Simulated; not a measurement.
Computed with DFT PBE, scalar-relativistic, plane waves, PAW. Settings: cutoff 420 eV, Γ-centred meshes spaced at most about 0.3 Å⁻¹, and about 0.25 Å⁻¹ or finer for metals (2π included), Gaussian smearing. No spin polarisation in the final relaxations.

Temperature and zero-point effects are left out. All come from trial cells, and lower structures may exist.

**Question.** These unrelaxed guesses for KTaO2 are each relaxed within their symmetry. Order them by the energy at which they end, lowest first.
A.

```xyz
8
Lattice="3.2436 0.0000 0.0000 -1.6218 2.8090 0.0000 0.0000 0.0000 13.4002" Properties=species:S:1:pos:R:3 pbc="T T T"
K     0.0000    0.0000    0.0000
K     0.0000    0.0000    6.7001
Ta    0.0000    0.0000    3.3500
Ta    0.0000    0.0000   10.0501
O     0.0000    1.8727    1.8734
O     0.0000    1.8727    4.8267
O     1.6218    0.9363    8.5735
O     1.6218    0.9363   11.5268
```

B.

```xyz
4
Lattice="3.8024 0.0000 0.0000 0.0000 3.8024 0.0000 0.0000 0.0000 5.3664" Properties=species:S:1:pos:R:3 pbc="T T T"
K     1.9012    1.9012    2.6832
Ta    0.0000    0.0000    0.0000
O     0.0000    1.9012    1.3577
O     1.9012    0.0000    4.0087
```

C.

```xyz
8
Lattice="3.3270 0.0000 0.0000 -1.6635 2.8813 0.0000 0.0000 0.0000 12.0142" Properties=species:S:1:pos:R:3 pbc="T T T"
K     1.6635    0.9604    3.0035
K     0.0000    1.9208    9.0106
Ta    0.0000    0.0000    6.0071
Ta    0.0000    0.0000    0.0000
O     0.0000    1.9208    4.8636
O     1.6635    0.9604    7.1506
O     1.6635    0.9604   10.8707
O     0.0000    1.9208    1.1435
```

**Answer.** A (ends in P6_3/mmc, 0 meV/atom), B (ends in P-4m2, 50 meV/atom), C (ends in P6_3/mmc, 200 meV/atom).

These runs have no spin–orbit coupling, which can matter for Ta. A magnetic state wasn't ruled out in cells without spin, among them P-4m2. Cells relaxed within their symmetry can be saddle points. Some structure types and database cells were kept out of the candidates from the start, so a known form may be missing.

Time and hardware: 3 of the runs behind this (PBE cell relaxation; inputs of 4 to 8 atoms) took 61 s to 2.7 min of wall time each, on one thread of Intel Xeon at 2.5 GHz (Skylake/Cascade Lake). Launch command: `dft run input.yaml --threads 1 --pin off --max-ram 2560MiB --backend cpu --events-out ev --progress --plain --runs-dir out`. The hosts were shared with other jobs. The program was a development build.
